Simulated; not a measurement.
What a trial cell of Li3As relaxes into

The calculation used an electronic-structure code, DFT PBE, scalar-relativistic, plane waves, PAW. Cutoff 420 eV, Γ-centred k mesh, Gaussian smearing, no spin polarisation in the final step.

Li3As was placed on the Cu3Au (L1_2) structure type (Pm-3m, No. 221), with As in place of Au, Li in place of Cu, at a guessed volume.

```
CELL_PARAMETERS angstrom
4.00851 0.00000 0.00000
0.00000 4.00851 0.00000
0.00000 0.00000 4.00851
ATOMIC_POSITIONS crystal
Li 0.00000 0.50000 0.50000
Li 0.50000 0.00000 0.50000
Li 0.50000 0.50000 0.00000
As 0.00000 0.00000 0.00000
```

Steps on the 12×12×12 mesh (4 atoms). 3 of 4 steps are shown, and the free energy counts from the last. Trial steps that were taken back and renewals of the plane-wave basis can be among the rows.

```json
{"step": "1", "ΔF (meV/atom)": "3.1", "V (Å³/atom)": "16.10", "P (GPa)": "-1.38"}
{"step": "2", "ΔF (meV/atom)": "0.1", "V (Å³/atom)": "15.28", "P (GPa)": "0.28"}
{"step": "4", "ΔF (meV/atom)": "0.0", "V (Å³/atom)": "15.41", "P (GPa)": "-0.02"}
```

A final relaxation ran on a 12×12×12 mesh. The relaxed crystal, Pm-3m (No. 221):

```cif
data_structure
_symmetry_space_group_name_H-M 'Pm-3m'
_symmetry_Int_Tables_number 221
_cell_length_a 3.9503
_cell_length_b 3.9503
_cell_length_c 3.9503
_cell_angle_alpha 90.000
_cell_angle_beta 90.000
_cell_angle_gamma 90.000
_cell_volume 61.65
loop_
_atom_site_label
_atom_site_type_symbol
_atom_site_symmetry_multiplicity
_atom_site_Wyckoff_symbol
_atom_site_fract_x
_atom_site_fract_y
_atom_site_fract_z
_atom_site_occupancy
Li1 Li 3 c 0.00000 0.50000 0.50000 1
As1 As 1 a 0.00000 0.00000 0.00000 1
```

```yaml
Volume_per_atom: 15.41 Å³
Density: 2.58 g/cm³
Energy_over_the_elements: -0.47 eV/atom
Gap_on_the_12×12×12_mesh: 0 eV (a metal)
```

Formation energies are uncorrected and refer to the elements' standard structures at the same level.

The final run used a 12×12×12 mesh on its 4-atom cell and 0.10 eV smearing. The k mesh leaves about 4 meV/atom of noise in metals.

A structure relaxed within its symmetry needn't be a true minimum.

Cost: 2 runs of about 0.18 core-minutes in all, on Intel Xeon 6975P-C (Granite Rapids) (shared hosts).